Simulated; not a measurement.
## Polymorphs of Li₂P

The calculation used DFT PBE, scalar-relativistic, plane waves, PAW. Settings: cutoff 420 eV, Γ-centred meshes spaced at most about 0.3 Å⁻¹, and about 0.25 Å⁻¹ or finer for metals (2π included), Gaussian smearing. No spin polarisation.

Energies over the elements count from the elements' standard structures at the same level, with no fitted energy shifts. The references include black phosphorus.

Temperature and zero-point effects are left out. Larger cells and other orderings weren't all tried, so the list isn't exhaustive. The k mesh leaves some 4 meV/atom of noise in the energy of each metallic cell. In Immm an odd number of electrons in the primitive cell allows no gap without spin; a larger cell or a magnetic state could open one. The reference form of P is held partly by dispersion forces, which this level lacks.

Invented guesses were relaxed alike, and ends that match in structure were merged. ΔE counts from the first row. Coordination counts P atoms around Li (those within 1.25 times the shortest such distance or 1.15 times the sum of covalent radii; a plus sign parts nearer from farther groups; a slash parts the counts of unlike sites). The ends were matched against large subsets of the Crystallography Open Database and the Materials Project, so a missing match doesn't prove that a structure is unreported.

```
#                                        reached from  type and space group  atoms  Å³/atom  coordination  ΔE (meV/atom)  gap on mesh (eV)  in databases
1  a relaxed cell, shaken at random and relaxed again         C2/m (No. 12)      6     13.8          Li 5              0              0.00      no match
2          marcasite type (Pnnm), changed on relaxing         Immm (No. 71)      3     13.5          Li 5             10              0.00      no match
3              close-packed metal layers stacked ABCB       P-6m2 (No. 187)      6     18.5      Li 2/3/6            163              0.00      no match
4                                 Ca2As type (I4/mmm)      I4/mmm (No. 139)      6     16.6      Li 4/1+4            172              0.00      no match
```

The lowest: Space group C2/m (No. 12), monoclinic, a = 4.842 Å, b = 7.470 Å, c = 4.831 Å, β = 109.2°. Li has 1 Li at 2.38 Å, 5 P at 2.55–2.78 Å and 6 Li at 2.70–2.85 Å; around P lie 1 P at 2.38 Å and 10 Li at 2.55–2.78 Å. Its energy over the elements is −0.59 eV/atom. A negative formation energy is needed for stability but isn't enough: competing phases decide. An observed structure of this formula, if there is one, may be missing.

```xyz
6
Lattice="2.4210 -3.7351 0.0000 2.4210 3.7351 0.0000 -1.5884 0.0000 4.5626" Properties=species:S:1:pos:R:3 pbc="T T T"
Li   -0.0450    1.1920    3.4409
Li    3.2986    1.1920    1.1217
Li   -0.0450   -1.1920    3.4409
Li    3.2986   -1.1920    1.1217
P     2.3162    0.0000    3.2524
P     0.9374    0.0000    1.3102
```

The second: Space group Immm (No. 71), orthorhombic, a = 2.779 Å, b = 3.892 Å, c = 7.489 Å. Around Li lie 1 Li at 2.39 Å, 5 P at 2.55–2.67 Å and 6 Li at 2.75–2.78 Å; P has 10 Li at 2.55–2.67 Å and 2 P at 2.78 Å. Counting P atoms around Li, the first and the second both have Li 5. The first holds P–P pairs (shortest 2.38 Å); in the second the shortest P–P distance is 2.78 Å. The first is the arrangement of the second in a distorted form. Cells relaxed within their symmetry can be saddle points. Some structure types and database cells were kept out of the candidates from the start, so a known form may be missing.
